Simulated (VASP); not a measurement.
# VN in VASP: work function with PBEsol

Aim: the work function of VN with PBEsol.

Program: VASP 6.6.1. These are calculated values, not measurements. Logs are shortened: lines on timing, memory, paths and dates and some standing lists are left out, and cuts for length are marked.

## (1) The slab as given

The cell holds a slab with vacuum, 12 atoms: a = 2.881 Å, b = 2.881 Å, c = 24.187 Å, α = 90.00°, β = 90.00°, γ = 90.00°.

The cell was built by a generator and needn't be a form met in nature.

## (2) Work function, PBEsol

INCAR

```
ALGO = Normal ; DIPOL = 0.5 0.5 0.500
EDIFF = 1E-6 ; ENCUT = 520
GGA = PS ; IDIPOL = 3
ISIF = 2 ; ISMEAR = 1
KPAR = 4 ; LASPH = True
LCHARG = True ; LDIPOL = True
LREAL = False ; LVACPOTAV = True
LVHAR = True ; LWAVE = False
NELM = 150 ; PREC = Accurate
SIGMA = 0.1
```

KPOINTS

```
k-points
0
Gamma
  13 13 1
```

POSCAR

```
VN                                      
1.0
    2.8814177400      0.0000000000      0.0000000000
    0.0000000000      2.8814177400      0.0000000000
    0.0000000000      0.0000000000     24.1873500000
  V               N             
     6     6
Direct
     0.0000000000000000    0.0000000000000000    0.2941932455975513
     0.5000000000000000    0.5000000000000000    0.3699760334473203
     0.0000000000000000    0.0000000000000000    0.4613609032749706
     0.5000000000000000    0.5000000000000000    0.5386390967250292
     0.0000000000000000    0.0000000000000000    0.6300239665526797
     0.5000000000000000    0.5000000000000000    0.7058067544024489
     0.5000000000000000    0.5000000000000000    0.2829399978041929
     0.0000000000000000    1.0000000000000000    0.3732998804527846
     0.5000000000000000    0.5000000000000000    0.4557942744182190
     0.0000000000000000    1.0000000000000000    0.5442057255817810
     0.5000000000000000    0.5000000000000000    0.6267001195472152
     0.0000000000000000    0.0000000000000000    0.7170600021958073
```

Potentials or basis: VASP PAW PBE potentials, release 64 (V_sv, N).

On the command line:

```
$ cat potpaw_PBE.64/V_sv/POTCAR potpaw_PBE.64/N/POTCAR > POTCAR
$ mpirun -np 4 vasp_std > vasp.out
```

OUTCAR:

```text
EDIFF = 1E-6
   ENCUT = 520
   GGA = PS
   ISIF = 2
   ISMEAR = 1
   LASPH = True
   LREAL = False
   NELM = 150
   PREC = Accurate

 ion  position               nearest neighbor table
   1  0.000  0.000  0.294-   8 1.91   7 2.06   7 2.06   7 2.06   7 2.06   2 2.74   2 2.74   2 2.74
                             2 2.74
   2  0.500  0.500  0.370-   8 2.04   8 2.04   8 2.04   8 2.04   9 2.08   7 2.11   1 2.74   1 2.74
                             1 2.74   1 2.74
   3  0.000  0.000  0.461-  10 2.00   9 2.04   9 2.04   9 2.04   9 2.04   8 2.13   4 2.76   4 2.76
                             4 2.76   4 2.76
   4  0.500  0.500  0.539-   9 2.00  10 2.04  10 2.04  10 2.04  10 2.04  11 2.13   3 2.76   3 2.76
                             3 2.76   3 2.76
   5  0.000  0.000  0.630-  11 2.04  11 2.04  11 2.04  11 2.04  10 2.08  12 2.11   6 2.74   6 2.74
                             6 2.74   6 2.74
   6  0.500  0.500  0.706-  11 1.91  12 2.06  12 2.06  12 2.06  12 2.06   5 2.74   5 2.74   5 2.74
                             5 2.74
   7  0.500  0.500  0.283-   1 2.06   1 2.06   1 2.06   1 2.06   2 2.11
   8  0.000  0.000  0.373-   1 1.91   2 2.04   2 2.04   2 2.04   2 2.04   3 2.13
   9  0.500  0.500  0.456-   4 2.00   3 2.04   3 2.04   3 2.04   3 2.04   2 2.08
  10  0.000  0.000  0.544-   3 2.00   4 2.04   4 2.04   4 2.04   4 2.04   5 2.08
  11  0.500  0.500  0.627-   6 1.91   5 2.04   5 2.04   5 2.04   5 2.04   4 2.13
  12  0.000  0.000  0.717-   6 2.06   6 2.06   6 2.06   6 2.06   5 2.11

  LATTYP: Found a simple tetragonal cell.
 ALAT       =     2.8814177400
 C/A-ratio  =     8.3942531707

  Lattice vectors:

 A1 = (   2.8814177400,   0.0000000000,   0.0000000000)
 A2 = (   0.0000000000,   2.8814177400,   0.0000000000)
 A3 = (   0.0000000000,   0.0000000000,  24.1873500000)

Analysis of symmetry for initial positions (statically):
=====================================================================
 Subroutine PRICEL returns:
 Original cell was already a primitive cell.

 Routine SETGRP: Setting up the symmetry group for a
 simple tetragonal supercell.

 Subroutine GETGRP returns: Found 16 space group operations
 (whereof  8 operations were pure point group operations)
 out of a pool of 16 trial point group operations.

The static configuration has the point symmetry C_4v.
 The point group associated with its full space group is D_4h.

Analysis of symmetry for dynamics (positions and initial velocities):
=====================================================================
 Subroutine PRICEL returns:
 Original cell was already a primitive cell.

 Routine SETGRP: Setting up the symmetry group for a
 simple tetragonal supercell.
[... 146 lines left out ...]
     AMIX_MAG =   1.60;   BMIX_MAG =  1.00
  volume/ion in A,a.u.               =      16.73       112.93
  Fermi-wavevector in a.u.,A,eV,Ry     =   1.331320  2.515830 24.115147  1.772413
  Thomas-Fermi vector in A             =   2.460340
   LORBIT       =      0    0 simple, 1 ext, 2 COOP (PROOUT), +10 PAW based schemes
   GGA     = PS    functional components
   LHFCALC =     F    Hartree Fock is set to
   AEXX    =    0.0000 exact exchange contribution
   IVDW    =     0    specifies the selected vdW correction
   LEPSILON=     F    determine dielectric tensor
   LRPA    =     F    only Hartree local field effects (RPA)
 non-spin polarized calculation
 Methfessel and Paxton  Order N= 1 SIGMA  =   0.10
  energy-cutoff  :      520.00
  volume of cell :      200.82
 maximum number of plane-waves:      5465
 NGX is ok and might be reduce to    24
   NGX = 11   NGY = 11   NGZ = 89

 number of electron     107.9999967 magnetization

 dipolmoment           0.000000      0.000000      0.000000 electrons x Angstroem

 Free energy of the ion-electron system (eV)
  ---------------------------------------------------
  ext. energy  EPLUGINS =         0.00000000
  ---------------------------------------------------
  free energy    TOTEN  =      -122.47772036 eV

  energy without entropy =     -122.47200414  energy(sigma->0) =     -122.47581495

 E-fermi :   4.2260     XC(G=0):  -7.8108

 val. band max:        4.2228058763   @ k =   0.0769   0.0000   0.0000
 cond. band min:       4.2311726158   @ k =   0.3846   0.0769   0.0000
 fundamental gap:      0.0083667394
 Fermi energy:         4.2260165034

 k-point     1 :       0.0000    0.0000    0.0000
  band No.  band energies     occupation
      1     -60.9004      2.00000
      2     -60.8106      2.00000
      3     -60.7821      2.00000
      4     -60.7788      2.00000
      5     -60.6774      2.00000
      6     -60.6768      2.00000
[... 1597 lines left out ...]
     63       5.6058     -0.00000
     64       5.6458     -0.00000

 [... further k-points ...]

------------------------ aborting loop because EDIFF is reached ----------------------------------------

  FORCE on cell =-STRESS in cart. coord.  units (eV):
  Direction    XX          YY          ZZ          XY          YZ          ZX
  --------------------------------------------------------------------------------------
  -------------------------------------------------------------------------------------
  Total       -8.7633616     -8.7633616     -0.1301195      0.0000000     -0.0000000     -0.0000000
  in kB      -69.9166439    -69.9166439     -1.0381311      0.0000000     -0.0000000     -0.0000000
  external PRESSURE =     -46.9571396 kB  Pullay stress =       0.0000000 kB

 VOLUME and BASIS-vectors are now :
 -----------------------------------------------------------------------------
  energy-cutoff  :      520.00
  volume of cell :      200.82
      direct lattice vectors                 reciprocal lattice vectors
     2.881417740  0.000000000  0.000000000     0.347051379  0.000000000  0.000000000
     0.000000000  2.881417740  0.000000000     0.000000000  0.347051379  0.000000000
     0.000000000  0.000000000 24.187350000     0.000000000  0.000000000  0.041343926

 POSITION                                       TOTAL-FORCE (eV/Angst)
 -----------------------------------------------------------------------------------
      0.00000      0.00000      7.11575        -0.000000     -0.000000      0.002813
      1.44071      1.44071      8.94874         0.000000     -0.000000     -0.005785
      0.00000      0.00000     11.15910        -0.000000     -0.000000      0.008815
      1.44071      1.44071     13.02825         0.000000      0.000000     -0.008815
      0.00000      0.00000     15.23861        -0.000000     -0.000000      0.005785
      1.44071      1.44071     17.07160         0.000000     -0.000000     -0.002813
      1.44071      1.44071      6.84357        -0.000000      0.000000      0.002412
      0.00000      0.00000      9.02913        -0.000000      0.000000     -0.002864
      1.44071      1.44071     11.02446         0.000000      0.000000     -0.000384
      0.00000      0.00000     13.16289        -0.000000     -0.000000      0.000384
      1.44071      1.44071     15.15822        -0.000000     -0.000000      0.002864
      0.00000      0.00000     17.34378        -0.000000     -0.000000     -0.002412
 -----------------------------------------------------------------------------------
    total drift:                                0.000000     -0.000000      0.000000

  FREE ENERGIE OF THE ION-ELECTRON SYSTEM (eV)
  ---------------------------------------------------
  free  energy   TOTEN  =      -122.4777203569 eV

  energy  without entropy=     -122.4720041410  energy(sigma->0) =     -122.47581495

 vacuum level on the upper side and lower side of the slab         8.168         8.168
```

stdout:

```text
POSCAR found type information on POSCAR V N
 POSCAR found :  2 types and      12 ions
 scaLAPACK will be used
 -----------------------------------------------------------------------------
|                                                                             |
[... 23 lines left out ...]
|     field-free region was found. Please increase the size of  your cell     |
|     in the dimension of the dipole correction to obtain accurate            |
|     workfunction values.                                                    |
|                                                                             |
 -----------------------------------------------------------------------------
```

Run time: 3.1 min. Hardware: 4 MPI ranks of Intel Xeon Platinum 8488C (Sapphire Rapids), shared host; peak memory 0.46 GiB.

Results:

* Free energy: -122.4777 eV
* Largest force: 0.009 eV/Å
* Band gap on the k mesh: none (metal or under the smearing width)
* Work function of the upper face: 3.94 eV
* Work function of the lower face: 3.94 eV

Forces in eV/Å, atoms in the order of the input:
```
V    0.000  0.000  0.003
V    0.000  0.000 -0.006
V    0.000  0.000  0.009
V    0.000  0.000 -0.009
V    0.000  0.000  0.006
V    0.000  0.000 -0.003
N    0.000  0.000  0.002
N    0.000  0.000 -0.003
N    0.000  0.000  0.000
N    0.000  0.000  0.000
N    0.000  0.000  0.003
N    0.000  0.000 -0.002
```

Caveat: the PAW data sets were made with another functional, which shifts forces and pressure a little; the run has no spin polarisation.
